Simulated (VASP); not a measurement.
Write the native input for VASP 6.6.1 that does the following.

| Quantity | Value |
| --- | --- |
| Task | relaxation of the atoms |
| Functional | PBEsol |
| Potentials or basis | VASP PAW PBE potentials, release 64 (Ti_sv, C) |
| Cutoff | 520 eV |
| k mesh | 11 × 11 × 1 |
| Occupations | methfessel-paxton, width 0.1 eV |
| Spin | no spin polarisation |
| Dipole correction | yes |
| Further INCAR settings | ALGO = Fast; EDIFF = 1e-07; IBRION = 2; EDIFFG = -0.02; NSW = 90 |

The structure of TiC lies in POSCAR:

```
TiC
1.0
    2.9754204700      0.0000000000      0.0000000000
    0.0000000000      2.9754204700      0.0000000000
    0.0000000000      0.0000000000     27.0999217200
Ti C
4 4
Direct
    0.0000000000      0.0000000000      0.3784479600
    0.5000000000      0.5000000000      0.4594826500
    0.0000000000      0.0000000000      0.5405173500
    0.5000000000      0.5000000000      0.6215520400
    0.5000000000      0.5000000000      0.3784479600
    0.0000000000      0.0000000000      0.4594826500
    0.5000000000      0.5000000000      0.5405173500
    0.0000000000      0.0000000000      0.6215520400
```

The cell was built by a generator and needn't be a form met in nature.

These files were run (other wordings do the same):

INCAR

```
ALGO     = Fast           # electronic algorithm
DIPOL    = 0.5 0.5 0.500
EDIFF    = 1E-7           # SCF threshold, eV
EDIFFG   = -0.02          # ionic threshold
ENCUT    = 520            # plane-wave cutoff, eV
GGA      = PS             # functional
IBRION   = 2              # ionic algorithm
IDIPOL   = 3            
ISIF     = 2              # what is computed and relaxed
ISMEAR   = 1              # smearing method
KPAR     = 2            
LASPH    = T              # aspherical terms in the spheres
LCHARG   = F              # write CHGCAR
LDIPOL   = T            
LREAL    = F              # projectors in reciprocal space
LWAVE    = F              # write WAVECAR
NELM     = 120            # most SCF steps
NSW      = 90             # ionic steps
PREC     = Accurate       # precision mode
SIGMA    = 0.1            # smearing width, eV
```

KPOINTS

```
k-points
0
Gamma
  11 11 1
```

Potentials or basis: VASP PAW PBE potentials, release 64 (Ti_sv, C).

The run is started by

```bash
$ cat potpaw_PBE.64/Ti_sv/POTCAR potpaw_PBE.64/C/POTCAR > POTCAR
$ mpirun -np 2 vasp_std > vasp.out
```

It gave:

```
Energy gained by relaxing    : 25.8 meV/atom
Ionic steps                  : 9
Largest force after relaxing : 0.011 eV/Å
Band gap on the k mesh       : none (metal or under the smearing width)
```

Caveat: the PAW data sets were made with another functional, which shifts forces and pressure a little.

Run time: 56 min on 2 MPI ranks on Intel(R) Xeon(R) Platinum 8488C (Sapphire Rapids), on a shared host, peak memory 0.46 GiB a rank.
